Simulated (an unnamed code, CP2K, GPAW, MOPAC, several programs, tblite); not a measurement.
**Sr2SO (ordering on rocksalt) from semi-empirical methods to plane-wave DFT**

Sr2SO as one 4-atom ordering (R-3m) on the rocksalt lattice, relaxed with r2SCAN in the unnamed code, was computed with several methods. Space group R-3m (No. 166), trigonal; conventional cell a = 3.942 Å, c = 19.569 Å, 21.95 Å³ an atom. Around O lie 6 Sr at 2.68 Å; around S lie 6 Sr at 2.93 Å; around Sr lie 3 O at 2.68 Å and 3 S at 2.93 Å. The structure was generated, not taken from experiment, and needn't be the ground state; spin polarisation is off.

```
O S Sr
1.0
     1.97121    1.13808    6.52316
    -1.97121    1.13808    6.52316
     0.00000   -2.27616    6.52316
O S Sr
1 1 2
Direct
  0.00000 0.00000 0.00000
  0.50000 0.50000 0.50000
  0.26082 0.26082 0.26082
  0.73918 0.73918 0.73918
```

Gaps and times are for a single point on this cell; volume and bulk modulus come from each method's own relaxation or energy curve at fixed shape, which is too stiff where a cell has free coordinates or axes. Times are rough, from shared hosts (Arm Neoverse V1), and each method has its own mesh and cell size. A dagger marks a closed or tiny gap in a crystal that DFT finds insulating: a failure of the method or a wrong SCF state. A double dagger marks a value from a curve with shape and coordinates held. A star marks a curve whose lowest point is an end point. PM6 (MOPAC), PM7 (MOPAC), GFN2-xTB (tblite) treat a cluster of cells at its zone centre, which samples few k points: where these miss a band edge, the gap comes out too large for that reason alone. Gaps from k meshes are read at a limited set of points (mesh, symmetry points, PBE's band edges), so each method's own least gap may be somewhat smaller. xTB and the PM methods were fitted mostly to molecules, and can miss a solid's gap by electronvolts. Minimal bases can be far off for gaps. GLLB-SC's gap includes the derivative discontinuity. d marks a direct gap, i an indirect one (no mark: not told apart), a dash a value that wasn't computed or didn't pass its checks.

```json
{"method": "light PBE (260 eV and a coarse mesh)", "kind": "light plane-wave", "gap (eV)": "2.43 i", "own volume (Å³/atom)": "–", "bulk modulus (GPa)": "–", "atoms computed": "4", "processor time": "1.4 s"}
{"method": "PBE", "kind": "semilocal", "gap (eV)": "2.43 i", "own volume (Å³/atom)": "22.27", "bulk modulus (GPa)": "62‡", "atoms computed": "4", "processor time": "8.4 s"}
{"method": "PM7 (MOPAC)", "kind": "semi-empirical", "gap (eV)": "7.83", "own volume (Å³/atom)": "–", "bulk modulus (GPa)": "–", "atoms computed": "108"}
{"method": "PM6 (MOPAC)", "kind": "semi-empirical", "gap (eV)": "2.52", "own volume (Å³/atom)": "–", "bulk modulus (GPa)": "–", "atoms computed": "108"}
{"method": "GFN2-xTB (tblite)", "kind": "tight binding", "gap (eV)": "0.00†", "own volume (Å³/atom)": "19.44*‡", "bulk modulus (GPa)": "44*‡", "atoms computed": "108"}
{"method": "r2SCAN", "kind": "semilocal", "gap (eV)": "2.84 i", "own volume (Å³/atom)": "21.95", "bulk modulus (GPa)": "68‡", "atoms computed": "4", "processor time": "21 s"}
{"method": "PBE/SZV (CP2K)", "kind": "small basis", "gap (eV)": "0.00†", "own volume (Å³/atom)": "–", "bulk modulus (GPa)": "–", "atoms computed": "4"}
{"method": "PBE/DZVP (CP2K)", "kind": "small basis", "gap (eV)": "2.70 i", "own volume (Å³/atom)": "22.44‡", "bulk modulus (GPa)": "63‡", "atoms computed": "4"}
{"method": "PBE/single zeta (GPAW)", "kind": "small basis", "gap (eV)": "1.94 i", "own volume (Å³/atom)": "–", "bulk modulus (GPa)": "–", "atoms computed": "4"}
{"method": "GLLB-SC (GPAW)", "kind": "model potential", "gap (eV)": "5.03", "own volume (Å³/atom)": "–", "bulk modulus (GPa)": "–", "atoms computed": "4"}
```

Against r2SCAN (2.84 eV) and with closed or daggered gaps left aside, the nearest gap at the points sampled is that of PBE/DZVP (CP2K) (-0.14 eV) and the farthest that of PM7 (MOPAC) (+4.99 eV). r2SCAN is only a yardstick of convenience: semilocal gaps usually lie below measured ones, which GLLB-SC and hybrids aim to mend.

Volumes against r2SCAN's: PBE +1.5 %.

Runs without a result: GFN1-xTB (tblite) (single point).
